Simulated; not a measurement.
The calculation used an electronic-structure code, DFT PBE, scalar-relativistic, plane waves, PAW. All cells share a 420 eV cutoff and Γ-centred k meshes spaced at most about 0.3 Å⁻¹ (about 0.25 or finer for metals, 2π included). No spin polarisation.

All energies are static (0 K, no zero-point motion).

Compare these two cells of Sn2Bi2O, each relaxed at this level.

A.

```
Sn Bi O
1.0
     3.75346    0.00000    0.00000
     0.00000    3.75346    0.00000
     0.00000    0.00000   19.62914
Sn Bi O
4 4 2
Direct
  0.00000 0.50000 0.05381
  0.50000 0.00000 0.94619
  0.50000 0.00000 0.31305
  0.00000 0.50000 0.68695
  0.50000 0.00000 0.15853
  0.00000 0.50000 0.84147
  0.00000 0.50000 0.43008
  0.50000 0.00000 0.56992
  0.00000 0.00000 0.50000
  0.50000 0.50000 0.50000
```

B.

```
Sn Bi O
1.0
     4.95411   -2.57784    0.00000
     4.95411    2.57784    0.00000
    -2.94063    0.00000    6.87657
Sn Bi O
2 2 1
Direct
  0.78273 0.78273 0.42286
  0.21727 0.21727 0.57714
  0.65819 0.65819 0.98688
  0.34181 0.34181 0.01312
  0.00000 0.00000 0.50000
```

Problem. Which form is favoured at zero pressure, and by what margin per atom?

Solution. B is lower, by 121 meV/atom. A has space group P4/nmm (No. 129), 27.7 Å³/atom and no gap on its mesh; B has space group C2/m (No. 12), 35.1 Å³/atom and no gap. Counting Bi or Sn atoms around O (for each partner element, those within 1.25 times its shortest distance or 1.15 times the sum of covalent radii, where it is the nearest in units of that sum or under 1.3), A has O 4 and B has O 2. The lower one is the more open, so pressure narrows the difference. In A, Sn on its first site is surrounded by 4 Bi at 3.36 Å, 4 Sn at 3.39 Å, 4 Sn at 3.75 Å and 1 Bi at 4.17 Å; Bi on its first site is surrounded by 1 Sn at 3.03 Å, 4 Sn at 3.36 Å, 4 Bi at 3.75 Å and 1 Sn at 4.17 Å; around O lie 4 Bi at 2.33 Å and 4 O at 2.65 Å; 2 more sites not described. In B, around Sn lie 1 O at 2.00 Å, 2 Sn at 3.00 Å and 1 Bi at 3.00 Å; Bi has 1 Sn at 3.00 Å and 3 Bi at 3.12–3.22 Å; around O lie 2 Sn at 2.00 Å. Both come from invented guesses.

Spin–orbit coupling, which can matter for Bi, is left out. Cells relaxed within their symmetry can be saddle points.
